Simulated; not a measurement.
# Two runs on FeS

The structure comes from a relaxation in the same program, started in the zincblende type, and has space group F-43m. Whether it is a known phase or the ground state wasn't checked.

First run: DFT, PBE, all-electron LAPW, scalar-relativistic.

Command: `dft run input.yaml --threads 1 --pin off --max-ram 3072MiB --backend cpu --events-out ev --progress --plain --runs-dir out` The run took 97 s on 1 thread of Intel(R) Xeon(R) Platinum 8488C (Sapphire Rapids) (shared host), peak memory 0.59 GiB.

```yaml
crystal:
  lattice:
    - [0.0, 2.4717887979, 2.4717887979]
    - [2.4717887979, 0.0, 2.4717887979]
    - [2.4717887979, 2.4717887979, 0.0]
  atoms:
    - { symbol: Fe, position: [0.0, 0.0, 0.0], spin: 3.0 }
    - { symbol: S, position: [0.25, 0.25, 0.25] }
magnetization:
  spin_polarized: true
kpoints:
  mp_grid: { grid: [14, 14, 14] }
  band_path:
    path:
      - [0.0, 0.0, 0.0]
      - [-0.5, -0.5, 0.0]
      - [-0.375, -0.375, 0.25]
      - [-0.375, 0.0, 0.375]
      - [0.0, 0.0, 0.0]
      - [0.0, 0.0, 0.5]
      - [-0.5, -0.25, 0.25]
      - [-0.5, -0.5, 0.0]
    npoints: 14
scf:
  occupations: { method: fermi_dirac, width: 0.08 }
hamiltonian:
  xc: pbe
  pseudopotentials: { kind: all_electron, lapw: { basis_error: 0.001 } }
output:
  forces: true
  stress: true
  eigenvalues: true
  populations: true
  dos: { projected: true, de: 0.2, e_range: [-14, 8] }
```

Result: converged; pressure 0.07 GPa; moment 0.39 μB; 13 SCF iterations.

A second run of a changed input logged this at its end:

```
iter 1 solved again at ethr=1.86e-3 eV; its pass at ethr=1.00e-1 eV (dr2=5.59e-1 eV) is discarded
SCF iter   1: F=—  HF=-45497.501311 eV  |F-HF|=—  |Δ(HF+E_count)|=         —  Δρ=6.09e-2 (↑4.20e-2 ↓6.09e-2)  dr2=5.61e-1  dr2_m=6.39e-1  M=1.390 μB ∫|m|=1.474 μB  β_m=0.30  ethr=1.86e-3  ⟨swp⟩=2.0  Hψ=29873  notcnv=0
Mixer restart at iter 1: flushing history
preconditioner: auto → Kerker (q_TF=auto, 2.725 Å⁻¹)  [metal: Δε(μ)=0.004 eV  Ē_g=10.674 eV  σ=0.080 eV  W_gap=0.01  n_scr=14 (ndim 8)  ℏωp=25.3 eV  f_vac=0.000  D(μ)=2.82/eV (n_scr^D=26)]
spin=Collinear: Kerker preconditioning applied to the charge; magnetization (m = ρ↑ − ρ↓) channel mixes plain (no charge-response kernel on spin).
SCF iter   2: F=—  HF=-45497.618309 eV  |F-HF|=—  |Δ(HF+E_count)|=         —  Δρ=5.61e-2 (↑4.26e-2 ↓5.61e-2)  dr2=3.54e-1  dr2_m=6.13e-1  M=0.966 μB ∫|m|=1.078 μB  β_m=0.30  ethr=1.86e-3  ⟨swp⟩=2.0  Hψ=12405  notcnv=0
Mixer restart at iter 2: flushing history
Error: did not converge after 2 iterations: onsite_residual = 1.12e1 (threshold 1.00e-7), under the density mixer `msr1`, which `scf.mixing.algorithm: auto` chose by the deck's other keys (type `scf.mixing.algorithm: msr1` to keep it); raise `scf.max_iter`, which need not help a stalled SCF, or adjust the mixing (`scf.mixing`) or, under a smearing, its width (`scf.occupations.width`, in either direction: another width is another result); this SCF holds its density and magnetisation to the symmetry operations that it keeps, and cannot end on a state that breaks one of them: if the state sought breaks one, re-run with `crystal.symmetry.detect: false`, without `crystal.symmetry.time_reversal: true`, on a non-collinear deck whose state breaks time reversal, with `crystal.symmetry.time_reversal: false` beside it (there exact exchange or a DFT+U term alone can polarise the run; a magnetic state wants starting moments), where the deck allows it (that run may end on another state, and need not converge either); the iterations of this SCF solved its open shells (`scf.mixing.spin_hold`): under `scf.lower_state_search: off` none does, but the run then seeks no lower state either and can end higher — the other mixer that `auto` picks from is left to try (`scf.mixing.algorithm: broyden`); it can need more iterations, either can converge an SCF that the other leaves open, and the two can end on different states; the input reference at `scf.mixing.algorithm` says more, and from which start to try it
```

Problem. What was wrong with the input?

Solution. Too few SCF iterations, by this change (others could give a like log):
```diff
@@ -24,4 +24,5 @@
 scf:
   occupations: { method: fermi_dirac, width: 0.08 }
+  max_iter: 2
 hamiltonian:
   xc: pbe
@@ -32,4 +33,3 @@
   eigenvalues: true
   populations: true
-  dos: { projected: true, de: 0.2, e_range: [-14, 8] }
```
